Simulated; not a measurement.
Level of theory: DFT PBE, scalar-relativistic, plane waves, PAW. All cells share a 420 eV cutoff and Γ-centred k meshes spaced at most about 0.3 Å⁻¹ (about 0.25 or finer for metals, 2π included). Collinear spin in cells that started with moments and kept them past the coarse steps, no spin elsewhere.

Each of these unrelaxed guesses is relaxed in cell and atoms within its symmetry. A guess keeps its type if space group and coordination stay and the shape of the cell changes little (axis ratios within about 15 %, angles within 6°); the volume may change.

1. Na3ScTe (collinear spin from parallel moments)

```
CELL_PARAMETERS angstrom
4.64059 0.00000 0.00000
0.00000 4.64059 0.00000
0.00000 0.00000 4.79696
ATOMIC_POSITIONS crystal
Na 0.50000 0.00000 0.02631
Na 0.00000 0.00000 0.43181
Na 0.00000 0.50000 0.02631
Sc 0.50000 0.50000 0.50271
Te 0.00000 0.00000 0.01286
```

2. Sn2TeS3

```
CELL_PARAMETERS angstrom
3.19496 1.84461 4.99561
-3.19496 1.84461 4.99561
0.00000 -3.68922 4.99561
ATOMIC_POSITIONS crystal
Sn 0.62641 0.62641 0.62641
Sn 0.37359 0.37359 0.37359
Te 0.00000 0.00000 0.00000
S 0.00000 0.50000 0.00000
S 0.50000 0.00000 0.00000
S 0.00000 0.00000 0.50000
```

3. ZnCd3Te2

```
CELL_PARAMETERS angstrom
6.67923 0.00000 0.00000
-3.33961 5.78438 0.00000
0.00000 0.00000 3.71893
ATOMIC_POSITIONS crystal
Zn 0.00000 0.00000 0.00000
Cd 0.50000 0.00000 0.50000
Cd 0.50000 0.50000 0.50000
Cd 0.00000 0.50000 0.50000
Te 0.33333 0.66667 0.00000
Te 0.66667 0.33333 0.00000
```

4. Ca2TaO3

```
CELL_PARAMETERS angstrom
2.49299 1.43933 4.21090
-2.49299 1.43933 4.21090
0.00000 -2.87865 4.21090
ATOMIC_POSITIONS crystal
Ca 0.12267 0.12267 0.12267
Ca 0.87733 0.87733 0.87733
Ta 0.50000 0.50000 0.50000
O 0.50000 0.00000 0.50000
O 0.00000 0.50000 0.50000
O 0.50000 0.50000 0.00000
```

Question: Which keep their type?

Answer: Guess 3 keeps its type.

```tsv
guess	kept	start group	end group	V start (Å³/atom)	V end	b/a and c/a, end over start	nearest neighbours start	nearest neighbours end
1	no	P4mm	P4mm	20.7	31.9	1.00, 2.07	Na 1/2, Sc 12, Te 1	Na 1/4, Sc 4, Te 5
2	no	R-3m	R-3m	29.4	29.5	1.00, 0.62	S 6, Sn 16, Te 6	S 4, Sn 3, Te 6
3	yes	P6/mmm	P6/mmm	23.9	34.6	1.00, 1.01	Cd 4, Te 6, Zn 20	Cd 4, Te 6, Zn 20
4	no	R-3m	R-3m	15.1	13.8	1.00, 0.64	Ca 16, O 6, Ta 12	Ca 3, O 4, Ta 6
```

Neighbours count within 15 % of an atom's shortest distance; end groups are read at 0.02 Å (0.05 Å in metals).

Spin–orbit coupling, which can matter for Ta and Te, is left out. In Ca2TaO3 R-3m an odd number of electrons in the primitive cell allows no gap without spin; a larger cell or a magnetic state could open one. Zn atoms have no neighbour within bonding distance in ZnCd3Te2 P6/mmm, so such a cell has in effect fallen apart. A magnetic state wasn't ruled out in cells without spin, among them Ca2TaO3 R-3m. Another magnetic order may lie lower. Cells relaxed within their symmetry can be saddle points.

In counts of neighbours, a slash parts the counts of unlike sites.

Time and hardware: 4 of the runs behind this (PBE cell relaxation; inputs of 5 to 6 atoms) took 99 s to 5.6 min of wall time each, on one thread of Intel Xeon at 2.5 GHz (Skylake/Cascade Lake) or Intel Xeon at 2.7 GHz. Launch command: `dft run input.yaml --threads 1 --pin off --max-ram 2560MiB --backend cpu --events-out ev --progress --plain --runs-dir out`. The hosts were shared, and the program was a development build.
